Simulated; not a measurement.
The calculation used an electronic-structure code, DFT PBE, scalar-relativistic, plane waves, PAW. Cutoff 420 eV, Γ-centred meshes of about 0.25 Å⁻¹ or finer for metals and 0.3 Å⁻¹ for insulators (2π included), Gaussian smearing. Collinear spin where magnetic atoms keep a moment.

A search over trial structures of CsLiCr2Te2S3 gave this relaxed cell. It has ferromagnetic moments up to 2.0 μB.

```
CELL_PARAMETERS angstrom
3.42162 -5.18069 0.00784
3.42162 5.18069 0.00784
-2.90411 0.00000 7.43093
ATOMIC_POSITIONS crystal
Cs 0.09374 0.09374 0.00853
Li 0.58875 0.58875 0.55336
Cr 0.05646 0.46755 0.55790
Cr 0.46755 0.05646 0.55790
Te 0.56486 0.87357 0.29035
Te 0.87357 0.56486 0.29035
S 0.81151 0.39697 0.73347
S 0.39697 0.81151 0.73347
S 0.21404 0.21404 0.48371
```

Wave vectors count in units of this cell's reciprocal vectors.

Question: Is this structure dynamically stable, and if not, what does it turn into?

Answer: No. The phonons at Γ go imaginary, to 51i cm⁻¹ at q = (0.00, 0.00, 0.00). (Phonon run: 6×6×4 k mesh, Gaussian smearing of 0.10 eV.) With atoms moved at random and symmetry off, it falls by 41 meV/atom into P1 (No. 1). Conventional cell: a = 6.108 Å, b = 6.358 Å, c = 7.995 Å, α = 101.1°, β = 99.9°, γ = 111.3°. Cs has 4 S at 3.68–3.79 Å, 3 Te at 4.03–4.09 Å, 1 Li at 4.04 Å, 2 S at 4.30–4.44 Å, 1 Te at 4.40 Å, 5 Cr at 4.54–4.72 Å and 1 Te at 4.75 Å; around Li lie 3 S at 2.42–2.53 Å, 1 Te at 2.82 Å, 1 Cr at 2.87 Å, 3 Cr at 3.24–3.31 Å, 1 Te at 3.72 Å, 1 Te at 3.98 Å and 1 Cs at 4.04 Å; Cr on its first site has 3 S at 2.15–2.23 Å, 1 Te at 2.66 Å and 1 Li at 2.87 Å; Te on its first site has 1 Cr at 2.73 Å, 1 Li at 2.82 Å, 2 Te at 3.11–3.15 Å, 4 S at 3.82–4.20 Å, 1 Cs at 4.09 Å and 1 Cr at 4.13 Å; S on its first site has 1 Cr at 2.23 Å, 1 Cr at 2.36 Å, 1 Li at 2.42 Å, 4 S at 3.39–3.73 Å and 1 Cs at 3.68 Å; 4 more sites not described.

```cif
data_structure
_symmetry_space_group_name_H-M 'P1'
_symmetry_Int_Tables_number 1
_cell_length_a 6.1080
_cell_length_b 6.3576
_cell_length_c 7.9952
_cell_angle_alpha 101.139
_cell_angle_beta 99.871
_cell_angle_gamma 111.272
_cell_volume 273.78
loop_
_atom_site_label
_atom_site_type_symbol
_atom_site_symmetry_multiplicity
_atom_site_Wyckoff_symbol
_atom_site_fract_x
_atom_site_fract_y
_atom_site_fract_z
_atom_site_occupancy
Cs1 Cs 1 a 0.06348 0.10178 0.99394 1
Li1 Li 1 a 0.57026 0.58143 0.57403 1
Cr1 Cr 1 a 0.07801 0.50138 0.57990 1
Cr2 Cr 1 a 0.43162 0.02971 0.53722 1
Te1 Te 1 a 0.54458 0.76733 0.28198 1
Te2 Te 1 a 0.01143 0.65933 0.29902 1
S1 S 1 a 0.77800 0.37133 0.70773 1
S2 S 1 a 0.39402 0.82508 0.74875 1
S3 S 1 a 0.19605 0.23009 0.48646 1
```

Spin–orbit coupling, which can matter for Te, is left out. No Hubbard U is applied to the 3d shell of Cr. Another magnetic order may lie lower. Phonons of metals hang on the k mesh and the smearing.

Wall times, where recorded: PBE cell relaxation (2 runs, 9 atoms), 3.1 to 13 min each on 1 to 16 threads; PBE phonon run, 11 min on 15 threads. They ran on Intel Xeon Platinum 8488C (Sapphire Rapids). Launch command of the longest: `dft run input.yaml --threads 1 --pin off --max-ram 2816MiB --backend cpu --events-out ev --progress --plain --runs-dir out`. Each time covers all that its run computed. The hosts were shared with other jobs. The program was a development build.
